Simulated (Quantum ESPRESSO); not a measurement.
Write the native input for Quantum ESPRESSO 7.5 that does the following.

- Task: single point
- Functional: PBE
- Dispersion: D3(BJ)
- Potentials or basis: unnamed-code NC SR PBE
- Cutoff: 1197 eV
- Density cutoff: 4789 eV
- k mesh: 7 × 7 × 8
- Occupations: cold, width 0.05 eV
- Spin: no spin polarisation
- Mixing beta: 0.5
- Most SCF iterations: 120
- SCF threshold: 8e-10 Ry
- Mixing mode: local-TF

Crystal: NaHgH2.

```
CELL_PARAMETERS angstrom
2.71230 -3.06292 0.00000
2.71230 3.06292 0.00000
-0.55282 0.00000 3.42808
ATOMIC_POSITIONS crystal
Na 0.26275 0.73725 0.50000
Hg 0.90168 0.09832 0.00000
H 0.12314 0.28347 0.89062
H 0.71653 0.87686 0.10938
```

The cell was built by a generator and needn't be a form met in nature.

These files were run (other wordings do the same):

pw.in

```
&CONTROL
  calculation = 'scf'
  prefix = 'pwscf'
  outdir = './tmp'
  pseudo_dir = './pseudo'
  tprnfor = .true.
  tstress = .true.
  disk_io = 'low'
/
&SYSTEM
  ibrav = 0
  A = 4.09121494
  nat = 4
  ntyp = 3
  ecutwfc = 88
  nbnd = 23
  occupations = 'smearing'
  smearing = 'mv'
  degauss = 0.00367493
  vdw_corr = 'grimme-d3'
  dftd3_version = 4
/
&ELECTRONS
  conv_thr = 8d-10
  electron_maxstep = 120
  mixing_beta = 0.5
  mixing_mode = 'local-TF'
/
ATOMIC_SPECIES
Na    22.9898 Na.upf
Hg   200.5920 Hg.upf
H      1.0080 H.upf
CELL_PARAMETERS alat
   0.6629567255   -0.7486577202    0.0000000000
   0.6629567255    0.7486577202    0.0000000000
  -0.1351224778    0.0000000000    0.8379124711
ATOMIC_POSITIONS alat
Na     0.5953954866    0.3552350936    0.4189562355
Hg     0.6629567255   -0.6014461431    0.0000000000
H      0.1492253691    0.1200345383    0.7462615966
H      1.0415656041    0.1200345383    0.0916508745
K_POINTS automatic
7 7 8 0 0 0
```

pp_density.in

```
&INPUTPP
  prefix = 'pwscf'
  outdir = './tmp'
  filplot = 'density.dat'
  plot_num = 0
/
&PLOT
  nfile = 1
  filepp(1) = 'density.dat'
  iflag = 3
  output_format = 6
  fileout = 'density.cube'
/
```

pp_potential.in

```
&INPUTPP
  prefix = 'pwscf'
  outdir = './tmp'
  filplot = 'potential.dat'
  plot_num = 11
/
&PLOT
  nfile = 1
  filepp(1) = 'potential.dat'
  iflag = 3
  output_format = 6
  fileout = 'potential.cube'
/
```

pp_elf.in

```
&INPUTPP
  prefix = 'pwscf'
  outdir = './tmp'
  filplot = 'elf.dat'
  plot_num = 8
/
&PLOT
  nfile = 1
  filepp(1) = 'elf.dat'
  iflag = 3
  output_format = 6
  fileout = 'elf.cube'
/
```

Potentials or basis: unnamed-code NC SR PBE.

Run with:

```sh
$ OMP_NUM_THREADS=1 pw.x -in pw.in > pw.out
$ OMP_NUM_THREADS=1 pp.x -in pp_density.in > pp_density.out
$ OMP_NUM_THREADS=1 pp.x -in pp_potential.in > pp_potential.out
$ OMP_NUM_THREADS=1 pp.x -in pp_elf.in > pp_elf.out
```

Results of the run:

- Pressure: 47.4 GPa
- Largest force: 19.225 eV/Å
- Band gap on the k mesh: none (metal or under the smearing width)

Caveat: the pressure on the cell as given is tens of GPa; pairwise dispersion overbinds metals, which lowers pressure and volume; forces of over 1 eV/Å show positions far from the minimum, so gaps and moduli don't describe the material at rest.

Run time: 110 s on 1 thread of Intel(R) Xeon(R) 6975P-C (Granite Rapids) (shared host), peak memory 0.33 GiB.
